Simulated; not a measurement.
The calculation used an electronic-structure code, DFT PBE, scalar-relativistic, plane waves, PAW. Several structures of Yb₂Ti were relaxed, and the powder pattern of one of them was computed from 10° to 70° in 2θ (λ = 1.5406 Å; lines under 1 % are left out).

Cu Kα1 powder pattern (kinematic, no thermal factors).
2θ (°) (relative intensity): 15.80 (4), 22.42 (7), 30.00 (100), 31.92 (4), 32.65 (13), 35.81 (24), 36.47 (9), 39.97 (13), 45.77 (3), 48.72 (9), 49.23 (7), 50.27 (18), 51.54 (3), 56.63 (17), 57.34 (8), 59.88 (16), 65.64 (14), 66.72 (1), 68.41 (3), 69.06 (2), 69.47 (1)

**Question.** Which structure gives it?
A.

```cif
data_structure
_symmetry_space_group_name_H-M 'P-3m1'
_symmetry_Int_Tables_number 164
_cell_length_a 3.3474
_cell_length_b 3.3474
_cell_length_c 8.1152
_cell_angle_alpha 90.000
_cell_angle_beta 90.000
_cell_angle_gamma 120.000
_cell_volume 78.75
loop_
_atom_site_label
_atom_site_type_symbol
_atom_site_symmetry_multiplicity
_atom_site_Wyckoff_symbol
_atom_site_fract_x
_atom_site_fract_y
_atom_site_fract_z
_atom_site_occupancy
Yb1 Yb 2 d 0.66667 0.33333 0.69269 1
Ti1 Ti 1 a 0.00000 0.00000 0.00000 1
```

B.

```cif
data_structure
_symmetry_space_group_name_H-M 'P4/mmm'
_symmetry_Int_Tables_number 123
_cell_length_a 5.2868
_cell_length_b 5.2868
_cell_length_c 3.3118
_cell_angle_alpha 90.000
_cell_angle_beta 90.000
_cell_angle_gamma 90.000
_cell_volume 92.56
loop_
_atom_site_label
_atom_site_type_symbol
_atom_site_symmetry_multiplicity
_atom_site_Wyckoff_symbol
_atom_site_fract_x
_atom_site_fract_y
_atom_site_fract_z
_atom_site_occupancy
Yb1 Yb 2 e 0.00000 0.50000 0.50000 1
Ti1 Ti 1 a 0.00000 0.00000 0.00000 1
```

C.

```cif
data_structure
_symmetry_space_group_name_H-M 'P6/mmm'
_symmetry_Int_Tables_number 191
_cell_length_a 5.3672
_cell_length_b 5.3672
_cell_length_c 3.1436
_cell_angle_alpha 90.000
_cell_angle_beta 90.000
_cell_angle_gamma 120.000
_cell_volume 78.42
loop_
_atom_site_label
_atom_site_type_symbol
_atom_site_symmetry_multiplicity
_atom_site_Wyckoff_symbol
_atom_site_fract_x
_atom_site_fract_y
_atom_site_fract_z
_atom_site_occupancy
Yb1 Yb 2 d 0.33333 0.66667 0.50000 1
Ti1 Ti 1 a 0.00000 0.00000 0.00000 1
```

D.

```cif
data_structure
_symmetry_space_group_name_H-M 'I4/mcm'
_symmetry_Int_Tables_number 140
_cell_length_a 7.9240
_cell_length_b 7.9240
_cell_length_c 5.4813
_cell_angle_alpha 90.000
_cell_angle_beta 90.000
_cell_angle_gamma 90.000
_cell_volume 344.17
loop_
_atom_site_label
_atom_site_type_symbol
_atom_site_symmetry_multiplicity
_atom_site_Wyckoff_symbol
_atom_site_fract_x
_atom_site_fract_y
_atom_site_fract_z
_atom_site_occupancy
Yb1 Yb 8 h 0.83947 0.66053 0.00000 1
Ti1 Ti 4 a 0.00000 0.00000 0.25000 1
```

**Answer.** D. Its strongest line, at 2θ = 30.00°, has d = λ/(2 sin θ) = 2.976 Å and is the (2 1 1) reflection of the conventional I4/mcm cell with a = 7.924 Å, c = 5.481 Å. The others have their strongest lines at 32.8° (A); 36.2° (B); 33.4° (C).

The cells needn't be stable.
